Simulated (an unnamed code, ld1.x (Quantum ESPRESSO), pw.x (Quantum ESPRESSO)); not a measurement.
# Equation-of-state test of one PAW potential (Ni)

nickel, PAW, made with ld1.x (Quantum ESPRESSO) 7.5 (LDA (PW92), scalar-relativistic). Core [Ar], reference 3d8 4s2 4p0. Waves: 4s (bound): rcut 2.10, rcutus 2.25 bohr; 4s channel at -0.15 Ry: rcut 2.10, rcutus 2.25 bohr; 4p (bound, empty): rcut 2.40, rcutus 2.65 bohr; 4p channel at 4.9 Ry: rcut 2.40, rcutus 2.65 bohr; 3d (bound): rcut 1.50, rcutus 1.60 bohr; 3d channel at 1.3 Ry: rcut 1.50, rcutus 1.60 bohr. Local part: all-electron potential smoothed inside 1.30 bohr (lloc = -2). Core correction: a·sin(br)/r model core inside 1.25 bohr. Augmentation charge: BESSEL, radius 1.50 bohr.

Atomic tests: cutoffs needed: 40 Ry and 70 Ry (the cutoffs (Ry, on a coarse ladder) from which the occupation-weighted sum of valence levels, in a spherical-Bessel basis at the reference potential, stays within 10 and 1 mRy of its value at 400 Ry); ghost test: no extra level below or beside the all-electron valence levels (s, p, d, f tested) (spherical-Bessel basis up to 400 Ry, 20 bohr box); configuration tests: 2 of 9 tests not solved or not reliable.

Crystal test: fcc Ni in pw.x 7.5, no spin, 16³ k-points, Fermi–Dirac smearing 0.01 Ry, cutoffs 85/680 Ry. The reference is all-electron LAPW (unnamed code) with the same functional, mesh and smearing; V0 and B0 come from Birch–Murnaghan fits to the pressures at five volumes. Errors are pseudo minus all-electron; Δ is the rms difference of the E(V) curves that follow from these fits, minima aligned, over ±6 % about the mean V0. Mesh and smearing are coarse, so the numbers serve the comparison and aren't converged zero-temperature values; the lattice is a test structure that the element need not adopt. Spin polarisation and strong correlation are left out, which matters for this element.

```json
{"V (Å³/atom)": "9.508", "P all-electron (GPa)": "15.35", "P pseudo (GPa)": "12.09"}
{"V (Å³/atom)": "9.758", "P all-electron (GPa)": "7.35", "P pseudo (GPa)": "4.13"}
{"V (Å³/atom)": "10.008", "P all-electron (GPa)": "0.43", "P pseudo (GPa)": "-2.69"}
{"V (Å³/atom)": "10.258", "P all-electron (GPa)": "-5.55", "P pseudo (GPa)": "-8.58"}
{"V (Å³/atom)": "10.508", "P all-electron (GPa)": "-10.71", "P pseudo (GPa)": "-13.63"}
```

All-electron: a0 = 3.423 Å (V0 = 10.02 Å³/atom), B0 = 254.8 GPa.

Pseudopotential: mean pressure error (GPa): -3.11; a0 (Å): 3.409; a0 error (%): -0.40; B0 error (%): +4.7; Δ (meV/atom): 6.8. The largest radius (2.65 bohr) exceeds half the bond length (2.29 bohr), so the spheres overlap, which is one possible source of error among others. Atomic configuration tests: 2 of 9 tests not solved or not reliable.

At the middle volume, how do free energy and pressure move when the wave cutoff is lowered (ecutrho held at 680 Ry)?

```csv
cutoff (Ry),shift of F (meV/atom),shift of P (GPa)
38,+380.6,-4.78
51,+196.4,-4.41
68,+8.3,-1.27
```

The run at the middle volume (145 k-points, 10 iterations) took about 39 s on one core of a shared host (Intel(R) Xeon(R) Platinum 8488C, 96 threads, 744 GiB, load 72).
